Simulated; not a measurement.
input.yaml

```yaml
crystal:
  lattice:
    - [0.0, 1.8850056036, 1.8850056036]
    - [1.8850056036, 0.0, 1.8850056036]
    - [1.8850056036, 1.8850056036, 0.0]
  atoms:
    - { symbol: Ru, position: [0.0, 0.0, 0.0] }
hamiltonian:
  xc: pbesol
  pseudopotentials:
    kind: paw
    paw:
      Ru: "pseudopotentials/Ru.paw"
basis:
  ecutwfc: 420
  fft_grid_basis: typed
kpoints:
  mp_grid: { grid: [16, 16, 16], shift: [0, 0, 0] }
magnetization:
  spin_polarized: false
scf:
  occupations: { method: fermi_dirac, width: 0.1 }
  lower_state_search: "off"
output:
  stress: true
```

Terminal output

```
Warning: the record states the generating functional pbe (its physics header spells it `PBE`), which answers neither for hamiltonian.xc's functional nor for the pbesol family's — results may be inconsistent (PPs are generated against a specific XC)
Engine: dft, x86_64-unknown-linux-gnu
Pseudopotentials: kind: paw
Pseudopotential: Ru, paw, valence charge 16, recommended cutoff 420 eV (normal) 
Functional definition: PBEsol
  exchange = pbesol_x
  correlation = pbesol_c
Crystal: 1 atoms, lattice volume = 13.396 Å³
Basis set: ecut = 420 eV, 259 PW (Γ)
Bands: 12, of which v1, the nominal top of the filled ones, is band 8 counted from 1 (7 counted from 0)
Symmetry: 48 space group operations
Space group: Fm-3m (ITA 225), of the structure as read, at distance tolerance 2.4e-5 Å
k-points: 145 of 4096
Non-local potential: Ru, projectors of the file, l = 0: 3, l = 1: 2, l = 2: 2, l = 3: 1
PAW form: soft (Blöchl's): semilocal exchange-correlation on the pseudo side does not see the compensation charge
PAW frozen core: Ru, regenerated for the run's functional, and the local potential with it (the file was generated under x = pbe(κ = 0.804, μ = 0.2195149727645171), c = pbe(β = 0.06672455060314922))
PAW one-centre angular grid: Ru, 590 points (default); XC on 64 Gauss nodes
Initial density: superposition of atomic densities (neutral atoms: chi_scale 0, normalization atom), corrected by the library's trained network
Initial wavefunctions: pseudopotential atomic-orbital guess
Functional: x = pbesol(κ = 0.804, μ = 0.12345679012345678), c = pbesol(β = 0.046)
SCF iter   1: F=—  HF=-5816.404484 eV  |F-HF|=—  |Δ(HF+E_count)|=         —  Δρ=9.34e-3  dr2=6.37e-3  ethr=1.77e-3  ⟨swp⟩=5.0  Hψ=9720  notcnv=0
SCF iter   2: F=—  HF=-5816.401717 eV  |F-HF|=—  |Δ(HF+E_count)|=   2.77e-3  Δρ=3.05e-3  dr2=2.84e-4  ethr=3.98e-5  ⟨swp⟩=2.1  Hψ=4164  notcnv=0
SCF iter   3: F=—  HF=-5816.401726 eV  |F-HF|=—  |Δ(HF+E_count)|=   9.56e-6  Δρ=1.48e-3  dr2=5.01e-5  ethr=1.77e-6  ⟨swp⟩=2.7  Hψ=2590  notcnv=0
SCF iter   4: F=—  HF=-5816.401745 eV  |F-HF|=—  |Δ(HF+E_count)|=   1.87e-5  Δρ=4.11e-4  dr2=3.79e-6  ethr=3.13e-7  ⟨swp⟩=1.0  Hψ=1740  notcnv=0
iter 5 did not close the SCF: its close was put off for the readings that it lacked (scf_convergence_deferred on its scf_iter line)
SCF iter   5: F=-5816.401747 eV  HF=-5816.401747 eV  |F-HF|=3.55e-8  |Δ(HF+E_count)|=   1.90e-6  Δρ=5.81e-5  dr2=7.56e-8  ethr=2.37e-8  ⟨swp⟩=1.0  Hψ=1773  notcnv=0
SCF iter   6: F=-5816.401747 eV  HF=-5816.401747 eV  |F-HF|=2.65e-10  |Δ(HF+E_count)|=   4.90e-8  Δρ=4.06e-6  dr2=4.27e-10  ethr=4.72e-10  ⟨swp⟩=2.8  Hψ=6624  notcnv=0
SCF 1 converged in 6 iterations: F = -5816.401747 eV  dr2 = 4.27e-10
SCF converged after 6 iterations
Free energy (F): -5816.401747 eV
Harris-Foulkes:  -5816.401747 eV  (|F-HF|=2.65e-10)
Internal energy: -5816.366502 eV  (E = F + TS)
E sigma→0 (E₀):  -5816.384125 eV
Entropy (-TS):   -0.035245 eV (-35.245 meV/atom)
Fermi energy:    23.707599 eV
--- Per-component energies (eV) ---
  E_band       = -49.109913
  E_kinetic    = 514.676321
  E_local      = -1243.692778  (includes V_loc(G=0)·N_el)
  E_nonlocal   = 344.873135
  E_hartree    = 398.245530
  E_xc         = -189.725307
  E_vxc        = -239.016313  (∫ρ·V_xc dr)
  E_paw        = -3399.462100  (= ΣΔE_a)
  E_vpaw       = -222.440752  (= ΣTr[D̂ρ^β])
  E_aug_tail   = -0.000221  (compensation charges beyond the density's cutoff)
  E_ewald      = -2241.534376
  E_core_change = 0.253296  (= ΣΔE_core)
  E_smearing   = -0.035245  (= −TS)
  E_closure    = 0.000000  (closes the sum)
  Σ components = -5816.401747   (vs F -5816.401747, Δ=0.00e0)
--- Stress (GPa, compression-positive) ---
       -0.104016      -0.000000       0.000000
       -0.000000      -0.104016      -0.000000
       -0.000000      -0.000000      -0.104016
  P = ⅓ Tr σ = -0.1040 GPa (-1.040 kbar)
```

Timing: the PBEsol equation of state behind this took 0.53 s on 2 threads (processor not recorded). The program was a development build.
